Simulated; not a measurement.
# Relaxing molybdenum (simple cubic)

Level of theory: DFT, revPBE, plane waves (420 eV) with PAW, scalar-relativistic. The PAW files were generated under PBE, with cores re-solved for the functional.

k-point mesh 12×12×12, Fermi-Dirac smearing 0.1 eV, no spin polarisation. Cell and atoms relax.

Starting structure:

```yaml
crystal:
  lattice:
    - [2.5629259694, 0.0, 0.0]
    - [0.0, 2.5629259694, 0.0]
    - [0.0, 0.0, 2.5629259694]
  atoms:
    - { symbol: Mo, position: [0.0, 0.0, 0.0] }
hamiltonian:
  xc: revpbe
  pseudopotentials:
    kind: paw
    paw:
      Mo: "pseudopotentials/Mo.paw"
basis:
  ecutwfc: 420
  fft_grid_basis: typed
kpoints:
  mp_grid: { grid: [12, 12, 12], shift: [0, 0, 0] }
magnetization:
  spin_polarized: false
scf:
  occupations: { method: fermi_dirac, width: 0.1 }
relax:
  max_steps: 60
  f_tol: 0.01
  cell: {}
output:
  write_density: true
  write_potential: true
  elf: true
  volumetric_format: npy
```

Task: What cell does the relaxation end in?

Result: Pm-3m with a = 2.614 Å; 17.86 Å³ per atom against 16.83 at the start (6.1 %).

Task: How much energy does the relaxation gain?

Result: 37.0 meV per atom.

Path of the relaxation (the plane waves are chosen anew near the end, which can shift the energy a little):

```tsv
step	E − E(final) (meV/atom)	V (Å³/atom)	P (GPa)	max force (eV/Å)
0	37.03	16.835	12.22	0.000
1	23.47	18.734	-8.01	0.000
2	0.52	17.933	-0.78	0.000
3	0.31	17.850	0.06	0.000
4	0.31	17.856	0.00	0.000
5	0.00	17.856	-0.01	0.000
```

Time and hardware: the revPBE relaxation behind this took 3.6 s on 2 threads (processor not recorded). The program was a development build.
